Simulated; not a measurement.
CmSe2: relaxation

The input file (plane waves):

```yaml
crystal:
  lattice:
    - [4.168948, -0.044058, -0.014889]
    - [-0.044058, 3.962224, -0.039087]
    - [-0.030377, -0.079747, 8.323785]
  atoms:
    - { symbol: Se, position: [0.99187, 0.990485, 0.999033] }
    - { symbol: Se, position: [0.529376, 0.474168, 0.0168] }
    - { symbol: Se, position: [0.519982, 0.015869, 0.626478] }
    - { symbol: Se, position: [0.025673, 0.519975, 0.389741] }
    - { symbol: Cm, position: [0.504954, 0.011478, 0.283159], spin: 7.0 }
    - { symbol: Cm, position: [0.996026, 0.513652, 0.746475], spin: 7.0 }
kpoints:
  mp_grid: { grid: [4, 5, 2], shift: [0.0, 0.5, 0.0] }
magnetization:
  spin_polarized: true
scf:
  occupations: { method: fermi_dirac, width: 0.0519 }
  lower_state_search: "off"
hamiltonian:
  pseudopotentials: { kind: paw }
  xc: pbe
basis:
  ecutwfc: 420
  fft_grid_basis: typed
relax:
  max_steps: 40
  cell: { p_target: 0.0 }
output:
  forces: true
  stress: true
  eigenvalues: true
  populations: true
  elf: true
  write_potential: true
  volumetric_format: npy
  dos:
    e_range: [-12, 8]
    de: 0.05
    projected: { site_lists: { Cm: [Cm], Se: [Se] } }
  write_density: true
  bader: false
checkpoint:
  read: saved_state
```

Launch command:

```bash
dft run input.yaml --threads 2 --pin off --max-ram 4096MiB --backend cpu --events-out ev --progress --plain --runs-dir out
```

Origin of the cell: a cell with some sites substituted, so it need not be a known compound.

The saved state is a converged single point of the same cell, with its larger moments on Cm5 up, Cm6 up.

Steps («new basis» is an SCF on plane waves selected anew at the same cell):

```json
{"step": "1", "ΔF (meV/atom)": "0.0", "max force component (eV/Å)": "1.134", "P (GPa)": "4.83", "volume (Å³)": "137.46", "SCF iterations": "7", "step was": "accepted"}
{"step": "2", "ΔF (meV/atom)": "-70.5", "max force component (eV/Å)": "0.477", "P (GPa)": "-0.74", "volume (Å³)": "145.75", "SCF iterations": "13", "step was": "accepted"}
{"step": "3", "ΔF (meV/atom)": "-83.0", "max force component (eV/Å)": "0.006", "P (GPa)": "0.22", "volume (Å³)": "143.55", "SCF iterations": "10", "step was": "accepted"}
{"step": "4", "ΔF (meV/atom)": "-83.1", "max force component (eV/Å)": "0.019", "P (GPa)": "-0.02", "volume (Å³)": "144.06", "SCF iterations": "7", "step was": "accepted"}
{"step": "5", "ΔF (meV/atom)": "-83.1", "max force component (eV/Å)": "0.001", "P (GPa)": "-0.01", "volume (Å³)": "144.03", "SCF iterations": "5", "step was": "accepted"}
{"step": "6", "ΔF (meV/atom)": "-83.5", "max force component (eV/Å)": "0.002", "P (GPa)": "-0.01", "volume (Å³)": "144.03", "SCF iterations": "10", "step was": "new basis"}
```

Step 1, with forces in eV/Å:

```xyz
6
Lattice="4.169 -0.044 -0.015 -0.044 3.962 -0.039 -0.030 -0.080 8.324" Properties=species:S:1:pos:R:3:forces:R:3 pbc="T T T" step=1
Se    4.061    3.801    8.262    1.014    0.211    1.134
Se    2.186    1.854    0.113   -1.132    0.551   -0.586
Se    2.148   -0.010    5.206   -0.276   -0.100    1.042
Se    0.072    2.028    3.223   -0.288   -0.164   -0.584
Cm    2.096    0.001    2.349    0.186   -0.167    0.126
Cm    4.107    1.932    6.179    0.496   -0.331   -1.132
```

Step 2, with forces in eV/Å:

```xyz
6
Lattice="4.189 -0.015 -0.013 -0.015 4.078 -0.018 -0.027 -0.036 8.531" Properties=species:S:1:pos:R:3:forces:R:3 pbc="T T T" step=2
Se    4.228    4.024    8.651   -0.426    0.018   -0.477
Se    2.089    2.025    0.017    0.438    0.058    0.439
Se    2.128    0.000    5.496    0.011   -0.049   -0.164
Se    0.046    2.064    3.195   -0.099   -0.059    0.153
Cm    2.128    0.006    2.459    0.107    0.009   -0.229
Cm    4.209    2.018    6.207   -0.031    0.022    0.278
```

Step 3, with forces in eV/Å:

```xyz
6
Lattice="4.104 0.000 0.000 0.000 4.107 -0.002 0.001 -0.004 8.517" Properties=species:S:1:pos:R:3:forces:R:3 pbc="T T T" step=3
Se    4.151    4.120    8.602   -0.001    0.000   -0.001
Se    2.098    2.070    0.087    0.001    0.002   -0.001
Se    2.100    0.015    5.465   -0.005   -0.003   -0.001
Se    0.048    2.071    3.226   -0.006   -0.003    0.001
Cm    2.098    0.016    2.431    0.006    0.002    0.004
Cm    4.151    2.067    6.260    0.005    0.003   -0.001
```

Step 4, with forces in eV/Å:

```xyz
6
Lattice="4.128 0.000 0.000 0.000 4.095 -0.001 0.000 0.000 8.524" Properties=species:S:1:pos:R:3:forces:R:3 pbc="T T T" step=4
Se    4.174    4.113    8.609    0.000    0.000    0.019
Se    2.110    2.065    0.089    0.000    0.000   -0.019
Se    2.111    0.018    5.471    0.000    0.000   -0.008
Se    0.047    2.065    3.228    0.000    0.000    0.008
Cm    2.110    0.018    2.432    0.000    0.000    0.000
Cm    4.174    2.065    6.267    0.000    0.000    0.000
```

Step 6, with forces in eV/Å:

```xyz
6
Lattice="4.125 0.000 0.000 0.000 4.097 -0.001 0.000 0.000 8.522" Properties=species:S:1:pos:R:3:forces:R:3 pbc="T T T" step=6
Se    4.172    4.115    8.609    0.000    0.000    0.002
Se    2.109    2.066    0.087    0.000    0.000   -0.002
Se    2.109    0.018    5.468    0.000    0.000    0.000
Se    0.047    2.066    3.229    0.000    0.000    0.000
Cm    2.109    0.018    2.431    0.000    0.000    0.000
Cm    4.172    2.066    6.265    0.000    0.000    0.000
```

```
Free energy lowered by                                  : 83.5 meV/atom
Volume change                                           : 4.78 %
Final pressure                                          : -0.01 GPa
Relaxation steps listed                                 : 6
Site moments at the end (small spheres, which read low) : Cm5 +6.7, Cm6 +6.7 μB
Total moment                                            : 13.85 μB
```

Caveats: f shells without a U or exact exchange are poorly placed; no spin-orbit coupling, though heavy elements are present; the k mesh is coarse if the cell is a metal; the magnetic state was chosen at the start cell and may not be the lowest after relaxing; the program can leave such a cell on a higher state.

It ran for 2.7 min on 2 threads of Arm Neoverse V2 (shared host), peak memory 0.63 GiB, from a saved density.
